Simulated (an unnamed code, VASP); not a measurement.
# GaP (GaP(110)) in two plane-wave programs, part 2 of 3

Wanted: the spread between two codes on one cell, functional and k mesh.  The structure shown is the end of the VASP relaxation below.

VASP 6.6.1 and the unnamed code.

So far: The starting structure; VASP: relaxation, PBE.

## (3) the unnamed code: single point, PBE

Level of this step: the unnamed code beside VASP: Kohn-Sham DFT, plane waves, PBE (unnamed code).

The unnamed code runs on its default PAW (the set named soft_2) files.

The same cell, functional, mesh and smearing now go to the unnamed code, which takes its cutoff from its data sets.

input.yaml

```yaml
crystal:
  lattice:
    - [3.83480221, 0.0, 0.0]
    - [0.0, 5.4232293, 0.0]
    - [0.0, 0.0, 31.8371267]
  atoms:
    - { symbol: Ga, position: [0.0, 0.05614162, 0.26398237] }
    - { symbol: Ga, position: [0.5, 0.48119209, 0.3100274] }
    - { symbol: Ga, position: [0.0, 0.98795789, 0.37635522] }
    - { symbol: Ga, position: [0.5, 0.48735332, 0.43715625] }
    - { symbol: Ga, position: [0.0, 0.9897958, 0.5] }
    - { symbol: Ga, position: [0.5, 0.48735332, 0.56284375] }
    - { symbol: Ga, position: [0.0, 0.98795789, 0.62364478] }
    - { symbol: Ga, position: [0.5, 0.48119209, 0.6899726] }
    - { symbol: Ga, position: [0.0, 0.05614162, 0.73601763] }
    - { symbol: P, position: [0.0, 0.73807183, 0.31417187] }
    - { symbol: P, position: [0.5, 0.2704397, 0.24337073] }
    - { symbol: P, position: [0.0, 0.74238808, 0.43806786] }
    - { symbol: P, position: [0.5, 0.24426255, 0.37442592] }
    - { symbol: P, position: [0.0, 0.74238808, 0.56193214] }
    - { symbol: P, position: [0.5, 0.24459006, 0.5] }
    - { symbol: P, position: [0.0, 0.73807183, 0.68582813] }
    - { symbol: P, position: [0.5, 0.24426255, 0.62557408] }
    - { symbol: P, position: [0.5, 0.2704397, 0.75662927] }
hamiltonian:
  xc: pbe
  pseudopotentials: { kind: paw }
kpoints:
  mp_grid: { grid: [6, 5, 1] }
scf:
  occupations: { method: gaussian, width: 0.03 }
  n_extra_bands: 8
efield:
  axis: 3
  dipole_correction: true
  ramp_width: 0.04
output:
  forces: true
  eigenvalues: true
```

Command:

```console
> dft run input.yaml --threads 8 --pin off --max-ram 18432MiB --backend cpu --events-out ev --progress --plain --runs-dir out
```

Numbers of over 12 decimals in the logs are rounded to 6 here.

Output:

```text
scf.n_extra_bands = 8 over 81 filled bands (N_el = 162.0): the run solves 89 bands
Engine: dft, aarch64-unknown-linux-gnu
Pseudopotentials: kind: paw
Pseudopotential: Ga, paw, valence charge 13, recommended cutoff 420 eV (normal), Ga.paw
Pseudopotential: P, paw, valence charge 5, recommended cutoff 420 eV (normal), P.paw
Functional definition: PBE
  parameter kappa = 0.804
  parameter beta = 0.066725
  exchange = pbe_x(kappa = kappa, mu = beta*pi^2/3)
  correlation = pbe_c(beta = beta)
Crystal: 18 atoms, lattice volume = 662.117 Å³
Basis set: ecut = 420 eV, 12945 PW (Γ), exchange–correlation on 54×80×432 points (8 copies of the dense FFT grid, shifted against one another)
Bands: 89, of which v1, the nominal top of the filled ones, is band 81 counted from 1 (80 counted from 0)
Symmetry: 2 space group operations
k-points: 12 of 30 (time reversal used)
Non-local potential: Ga, projectors of the file, l = 0: 2, l = 1: 2, l = 2: 3, l = 3: 1
Non-local potential: P, projectors of the file, l = 0: 2, l = 1: 2, l = 2: 2
PAW form: soft (Blöchl's): semilocal exchange-correlation on the pseudo side does not see the compensation charge
PAW one-centre angular grid: Ga, 590 points (default); XC on 64 Gauss nodes
PAW one-centre angular grid: P, 110 points (default); XC on 64 Gauss nodes
Initial density: superposition of atomic densities (neutral atoms: chi_scale 0, normalization atom), corrected by the library's trained network
Initial wavefunctions: pseudopotential atomic-orbital guess
Functional: x = pbe(κ = 0.804, μ = 0.219515), c = pbe(β = 0.066725)
SCF iter   1: F=—  HF=-40853.956667 eV  |F-HF|=—  |Δ(HF+E_count)|=         —  Δρ=1.62e-3  dr2=6.94e-2  ethr=1.77e-3  p=0.000 e·Å  D=7.96e-14 V/Å  ΔV_dip=-0.00 eV  dr2_dipole=1.77e-8  V_vac-E_F(+/−)=4.60/4.60 eV  ⟨swp⟩=9.0  Hψ=5228  notcnv=0
efield: sawtooth ramp at fractional position 0.9800 (placed from the atoms, in the widest stretch of the axis that holds none; the zero of the levels goes with the place), width 0.0400; the density the first Hamiltonian is built on has a dipole p = 0.000 e·Å; the dipole correction subtracts the counter field D = 7.96e-14 V/Å, which shifts the + side's vacuum level by -0.00 eV against the − side's; the planar-averaged density in the ramp window peaks in size at 1.8e-5 e/Å³
preconditioner: auto → Resta (q_TF=auto, 2.158 Å⁻¹)  ε∞=3.1  [insulator: Δε(μ)=0.955 eV  Ē_g=12.720 eV  σ=0.030 eV  W_gap=1.00  n_scr=124 (ndim 8)  ℏωp=18.4 eV  f_vac=0.416  D(μ)=0.00/eV (n_scr^D=0)  ε∞_Penn≈3.1  vacuum switching on, ρ_ref=1.2e-2 e/Å³]
SCF iter   2: F=—  HF=-40853.938646 eV  |F-HF|=—  |Δ(HF+E_count)|=   1.80e-2  Δρ=1.02e-3  dr2=3.50e-2  ethr=4.29e-5  p=0.000 e·Å  D=1.90e-5 V/Å  ΔV_dip=-0.00 eV  dr2_dipole=5.37e-8  V_vac-E_F(+/−)=4.76/4.76 eV  ⟨swp⟩=3.6  Hψ=2423  notcnv=0  defer=23
SCF iter   3: F=—  HF=-40853.935370 eV  |F-HF|=—  |Δ(HF+E_count)|=   3.28e-3  Δρ=5.93e-4  dr2=2.92e-3  ethr=2.16e-5  p=0.000 e·Å  D=1.41e-7 V/Å  ΔV_dip=-0.00 eV  dr2_dipole=2.11e-9  V_vac-E_F(+/−)=4.66/4.66 eV  ⟨swp⟩=2.3  Hψ=1316  notcnv=0  defer=23
SCF iter   4: F=—  HF=-40853.936476 eV  |F-HF|=—  |Δ(HF+E_count)|=   1.11e-3  Δρ=2.64e-4  dr2=1.27e-3  ethr=1.80e-6  p=0.000 e·Å  D=1.10e-5 V/Å  ΔV_dip=-0.00 eV  dr2_dipole=3.64e-8  V_vac-E_F(+/−)=4.64/4.64 eV  ⟨swp⟩=2.1  Hψ=2001  notcnv=0  defer=23
SCF iter   5: F=—  HF=-40853.936262 eV  |F-HF|=—  |Δ(HF+E_count)|=   2.14e-4  Δρ=9.97e-5  dr2=1.11e-4  ethr=7.83e-7  p=-0.000 e·Å  D=-6.74e-6 V/Å  ΔV_dip=0.00 eV  dr2_dipole=8.92e-9  V_vac-E_F(+/−)=4.63/4.63 eV  ⟨swp⟩=2.0  Hψ=1921  notcnv=0  defer=23
SCF iter   6: F=—  HF=-40853.936296 eV  |F-HF|=—  |Δ(HF+E_count)|=   3.35e-5  Δρ=2.55e-5  dr2=1.29e-5  ethr=6.85e-8  p=0.000 e·Å  D=1.60e-5 V/Å  ΔV_dip=-0.00 eV  dr2_dipole=6.19e-8  V_vac-E_F(+/−)=4.64/4.64 eV  ⟨swp⟩=2.7  Hψ=2033  notcnv=0  defer=23
SCF iter   7: F=—  HF=-40853.936226 eV  |F-HF|=—  |Δ(HF+E_count)|=   7.04e-5  Δρ=1.86e-5  dr2=2.96e-6  ethr=7.99e-9  p=-0.000 e·Å  D=-3.50e-5 V/Å  ΔV_dip=0.00 eV  dr2_dipole=2.94e-7  V_vac-E_F(+/−)=4.64/4.63 eV  ⟨swp⟩=2.2  Hψ=2044  notcnv=0  defer=23
SCF iter   8: F=—  HF=-40853.936226 eV  |F-HF|=—  |Δ(HF+E_count)|=   1.14e-7  Δρ=4.65e-6  dr2=2.71e-7  ethr=1.83e-9  p=0.000 e·Å  D=2.35e-5 V/Å  ΔV_dip=-0.00 eV  dr2_dipole=1.45e-7  V_vac-E_F(+/−)=4.63/4.64 eV  ⟨swp⟩=2.0  Hψ=2017  notcnv=0  defer=23
SCF iter   9: F=—  HF=-40853.936226 eV  |F-HF|=—  |Δ(HF+E_count)|=   2.12e-7  Δρ=2.44e-6  dr2=2.07e-7  ethr=6.17e-11  p=-0.000 e·Å  D=-2.93e-5 V/Å  ΔV_dip=0.00 eV  dr2_dipole=1.98e-7  V_vac-E_F(+/−)=4.64/4.63 eV  ⟨swp⟩=12.9  Hψ=5452  notcnv=0
SCF iter  10: F=-40853.936226 eV  HF=-40853.936226 eV  |F-HF|=1.74e-8  |Δ(HF+E_count)|=   3.78e-9  Δρ=1.18e-6  dr2=2.13e-8  ethr=6.17e-11  p=-0.000 e·Å  D=-7.90e-6 V/Å  ΔV_dip=0.00 eV  dr2_dipole=1.43e-8  V_vac-E_F(+/−)=4.63/4.63 eV  ⟨swp⟩=3.0  Hψ=3448  notcnv=0
SCF 1 converged in 10 iterations: F = -40853.936226 eV  dr2 = 2.13e-8
  greatest PAW one-centre occupation: 0.995 electrons in one spin orbital (limit 2), on the Ga atom at site 0 (counted from 0), in its partial waves of l = 2
SCF converged after 10 iterations
Free energy (F): -40853.936226 eV
Harris-Foulkes:  -40853.936226 eV  (|F-HF|=1.74e-8)
Internal energy: -40853.936226 eV  (E = F + TS)
E sigma→0 (E₀):  -40853.936226 eV
Fermi energy:    2.134300 eV
Dipole field:    D = 0.000081 V/Å  (p = 0.000295 e·Å, saw-weighted, corrected)
Work function:   Φ+ = 4.6334 eV   Φ− = 4.6360 eV
Levels:          The Fermi level and band energies are counted from a zero that moves with the ramp; work functions are not
--- Per-component energies (eV) ---
  E_band       = -1406.087428
  E_kinetic    = 1665.186874
  E_local      = -141713.708605  (includes V_loc(G=0)·N_el)
  E_nonlocal   = 4127.794751
  E_hartree    = 69673.105425
  E_xc         = -1171.142747
  E_vxc        = -1063.038744  (∫ρ·V_xc dr)
  E_paw        = -23023.673907  (= ΣΔE_a)
  E_vpaw       = -3768.526321  (= ΣTr[D̂ρ^β])
  E_aug_tail   = -0.000926  (compensation charges beyond the density's cutoff)
  E_efield     = 0.000000  (sawtooth field / dipole correction)
  E_vefield    = 0.000000  (∫n·V_field dr)
  E_ewald      = 49588.502908
  E_smearing   = -0.000000  (= −TS)
  E_closure    = -0.000000  (closes the sum)
  Σ components = -40853.936226   (vs F -40853.936226, Δ=0.00e0)
--- Forces (eV/Å), atoms counted from 1 ---
  atom   1  Ga     0.00000000     0.02748958     0.02165315
  atom   2  Ga     0.00000000     0.05564221     0.02706358
  atom   3  Ga     0.00000000     0.01445622     0.00017368
  atom   4  Ga     0.00000000     0.01066015     0.01169483
  atom   5  Ga     0.00000000    -0.00620783     0.00003198
  atom   6  Ga     0.00000000     0.01066085    -0.01163107
  atom   7  Ga     0.00000000     0.01446015    -0.00011672
  atom   8  Ga     0.00000000     0.05565287    -0.02701793
  atom   9  Ga     0.00000000     0.02751704    -0.02164392
  atom  10  P      0.00000000     0.00646621    -0.03695212
  atom  11  P      0.00000000    -0.05636005     0.15233733
  atom  12  P      0.00000000    -0.02109528     0.01138252
  atom  13  P      0.00000000    -0.01723792     0.02722415
  atom  14  P      0.00000000    -0.02109515    -0.01146434
  atom  15  P      0.00000000    -0.03386376    -0.00004294
  atom  16  P      0.00000000     0.00645662     0.03688295
  atom  17  P      0.00000000    -0.01723930    -0.02731032
  atom  18  P      0.00000000    -0.05635019    -0.15236136
  max |Σ_I F_I| component: 9.65e-5 eV/Å
--- Band table (eV; the first three rows and the last of 12) ---
  k-point 0: bands = [... 77 lower, 1.2970, 1.3707, 1.5265, 1.6351, 3.1407, 3.3555, 3.5493, 3.5776, ... 4 higher]
  k-point 1: bands = [... 77 lower, 1.1220, 1.1808, 1.2236, 1.2497, 3.1783, 3.5093, 3.8221, 3.8388, ... 4 higher]
  k-point 2: bands = [... 77 lower, 0.6846, 0.7023, 0.7859, 0.8420, 3.1778, 3.3389, 3.6089, 3.7031, ... 4 higher]
  k-point 11: bands = [... 77 lower, 0.1453, 0.2863, 0.6700, 0.7248, 2.9406, 3.2607, 3.5851, 4.2758, ... 4 higher]
```

Wall time 32 s (8 threads of Arm Neoverse N1, shared host); peak memory 2.5 GiB; 4.2 min of CPU time.

## (4) Differences

Known differences besides the PAW data sets themselves: the data sets hold 162 valence electrons in the unnamed code (default PAW (the set named soft_2) files) and 72 in VASP; the cutoff is 420 eV in the unnamed code and 320 eV in VASP (PREC = Normal, projectors in real space); VASP leaves aspherical gradient terms in its spheres out (LASPH is not set), the unnamed code keeps them. Total energies have different zeros and are not compared.

Compared:

```
              quantity  unnamed  VASP  difference
gap on the k mesh (eV)   0.998  1.012      -0.013
```

At this near-relaxed geometry the largest component of a force difference is 134 meV/Å.

## (5) What moves the difference

The difference is large enough to ask for its cause, so further runs change the set-up of one program at a time, as the table lists.

```csv
run,r.m.s. force difference (meV/Å)
as above,33
norm-conserving potentials (cutoff 1088 eV),30
```

The further unnamed-code run took 1.9 min on 8 threads of Arm Neoverse N1, shared host.

## (6) VASP: band structure, PBE

Levels along a path test the potential and the projectors away from the mesh points.

INCAR

```
SYSTEM = GaP
PREC = Normal
ENCUT = 320
EDIFF = 1E-06
NELM = 120
ISMEAR = 0
SIGMA = 0.03
LREAL = Auto
ALGO = Fast
GGA = PE
NBANDS = 54
LORBIT = 11
LWAVE = .FALSE.
LCHARG = .TRUE.
KPAR = 2
IDIPOL = 3
LDIPOL = .TRUE.
DIPOL = 0.5 0.5 0.5
LVHAR = .TRUE.
LVACPOTAV = .TRUE.
NEDOS = 1500
```

POSCAR

```
GaP
1.0
    3.8348022126      0.0000000000      0.0000000000
    0.0000000000      5.4232292981      0.0000000000
    0.0000000000      0.0000000000     31.8371266968
Ga P
9 9
Direct
    0.0000000000      0.0561416216      0.2639823695
    0.5000000000      0.4811920866      0.3100273971
    0.0000000000      0.9879578890      0.3763552188
    0.5000000000      0.4873533203      0.4371562476
    0.0000000000      0.9897957965      0.5000000000
    0.5000000000      0.4873533203      0.5628437524
    0.0000000000      0.9879578890      0.6236447812
    0.5000000000      0.4811920866      0.6899726029
    0.0000000000      0.0561416216      0.7360176305
    0.0000000000      0.7380718288      0.3141718654
    0.5000000000      0.2704396954      0.2433707346
    0.0000000000      0.7423880832      0.4380678575
    0.5000000000      0.2442625456      0.3744259170
    0.0000000000      0.7423880832      0.5619321425
    0.5000000000      0.2445900627      0.5000000000
    0.0000000000      0.7380718288      0.6858281346
    0.5000000000      0.2442625456      0.6255740830
    0.5000000000      0.2704396954      0.7566292654
```

KPOINTS

```
Automatic mesh
0
Gamma
6 5 1
0 0 0
```

KPOINTS_OPT

```
Line mode
14
Line-mode
Reciprocal
  0.00000000   0.00000000   0.00000000 GAMMA
  0.50000000   0.00000000   0.00000000 X

  0.50000000   0.00000000   0.00000000 X
  0.50000000   0.50000000   0.00000000 S

  0.50000000   0.50000000   0.00000000 S
  0.00000000   0.50000000   0.00000000 Y

  0.00000000   0.50000000   0.00000000 Y
  0.00000000   0.00000000   0.00000000 GAMMA

  0.00000000   0.00000000   0.00000000 GAMMA
  0.50000000   0.50000000   0.00000000 S
```

PAW data sets: Ga and P (PBE family, release 64).

Command:

```console
> mpirun -np 4 vasp_std
```

Output:

```text
[banner, memory and clock lines left out]
running    4 mpi-ranks, on    1 nodes
[...]
LDA part: xc-table for (Slater+PW92), standard interpolation
 POSCAR, INCAR and KPOINTS ok, starting setup
[...]
entering main loop
       N       E                     dE             d eps       ncg     rms          rms(c)
DAV:   1     0.296668825378E+03    0.29667E+03   -0.19319E+04  1296   0.701E+02
DAV:   2    -0.481177107159E+02   -0.34479E+03   -0.33186E+03  1756   0.157E+02
DAV:   3    -0.815155031745E+02   -0.33398E+02   -0.32968E+02  1562   0.504E+01
DAV:   4    -0.827939330209E+02   -0.12784E+01   -0.12741E+01  1832   0.112E+01
[...]
RMM:  25    -0.798358827570E+02   -0.28132E-05   -0.44398E-07   923   0.163E-03    0.536E-04
RMM:  26    -0.798358850839E+02   -0.23269E-05   -0.39572E-07   963   0.147E-03    0.213E-03
RMM:  27    -0.798358858351E+02   -0.75125E-06   -0.44377E-08   595   0.832E-04
|                                                                             |
[...]
|     workfunction values.                                                    |
|                                                                             |

   1 F= -.79835886E+02 E0= -.79835886E+02  d E =-.176534E-11
 Start KPOINTS_OPT (optional k-point list driver)
k-point batch [1-12\70]
       N       E                     dE             ncg
DAV:   1    -0.283699346530E+03   -0.70665E+04     1296
DAV:   2    -0.424593650111E+04   -0.39622E+04     1692
DAV:   3    -0.464768024757E+04   -0.40174E+03     1584
DAV:   4    -0.466312940324E+04   -0.15449E+02     1856
[...]
DAV:   8    -0.466350776505E+04   -0.43589E-04     1776
DAV:   9    -0.466350776745E+04   -0.23993E-05     1408
DAV:  10    -0.466350776761E+04   -0.16431E-06     1056
[...]
k-point batch [61-70\70]
       N       E                     dE             ncg
DAV:   1    -0.199938519997E+03   -0.12842E+05     1080
DAV:   2    -0.344282586667E+04   -0.32429E+04     1474
DAV:   3    -0.373773671076E+04   -0.29491E+03     1304
DAV:   4    -0.374802651531E+04   -0.10290E+02     1512
[...]
DAV:   8    -0.374837089802E+04   -0.45329E-04     1552
DAV:   9    -0.374837089976E+04   -0.17404E-05     1136
DAV:  10    -0.374837089987E+04   -0.10725E-06      976
```

[end of part 2 of 3]

[Lines on the potential files, build, host, timing and source positions are cut from VASP's logs without a mark.]

[Logs are printed without paths, hosts, clocks, repeated set-up lines and the standing remarks that a program may print on its own settings, such as how far it seeks lower states.]

[Hosts, paths, dates, database ids (printed as entryN), source tags and the programs' standing remarks are cut or masked in the printed files.]
